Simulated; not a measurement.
# B started on a Zr site next to a Sr vacancy in cubic perovskite SrZrO3, 39 atoms, charge 0

All numbers come from an electronic-structure code (PAW, plane waves, no spin–orbit coupling) at the single k point (¼, ¼, ¼) without its symmetry partners. The atoms were relaxed with PBEsol in a fixed cell; other functionals are single points on those atoms unless said otherwise. The valence top and gap of the host come from its small cell on a dense mesh, with the band extrema sought between the mesh points, lined up by the mean potential, PBEsol gap 3.31 eV, r²SCAN gap 3.94 eV.

Cell: a = 8.260 Å, b = 8.260 Å, c = 8.260 Å, α = 90.00°, β = 90.00°, γ = 90.00°.

Nearest atoms after relaxation, from the placed atom (for vacancies from the middle of the vacant sites): O at 1.38 Å, O at 1.38 Å, O at 1.38 Å, Sr at 2.76 Å, Sr at 3.08 Å, Sr at 3.09 Å, O at 3.18 Å, O at 3.20 Å.

Chemical potentials μ are those of reference phases of the elements at zero temperature by the same functional (the usual solids, diamond for C, grey Sn, and the molecules H2, N2, O2, F2, Cl2, Br2 and S8).

| functional | E(defect) − E(host) − Σ nμ + q·E_VBM (eV) | monopole (eV) | alignment (eV) | formation energy at E_F = VBM (eV) | moment (μB) | wall time, shared host |
| --- | --- | --- | --- | --- | --- | --- |
| PBEsol | 13.48 | 0.00 | 0.00 | 13.48 | 1.0 (absolute 3.0) | 30 s on NVIDIA GB200 (relaxation) |
| r²SCAN | 14.71 | 0.00 | 0.00 | 14.71 | 1.0 (absolute 3.5) | 5.7 s on NVIDIA GB200 |

r²SCAN one-electron levels near the gap (the ten most localised at most), from the host's valence top:

```
level (eV)  spin  filling  atoms sharing it  element of the atom with most weight
     -0.21  down     0.00               4.6                                     O
      0.37    up     0.00               3.5                                     O
```

PBEsol tends to spread a hole over several anions where a hybrid would trap it on one, and single points on PBEsol atoms lack that distortion.

All elements are taken at their own reference at once; growth conditions shift these energies, within the limits that competing phases set.

The ideal cubic host may itself distort, and that gain is in these energies.

One k point and a cell of this size can leave errors of several tenths of an eV in such numbers.
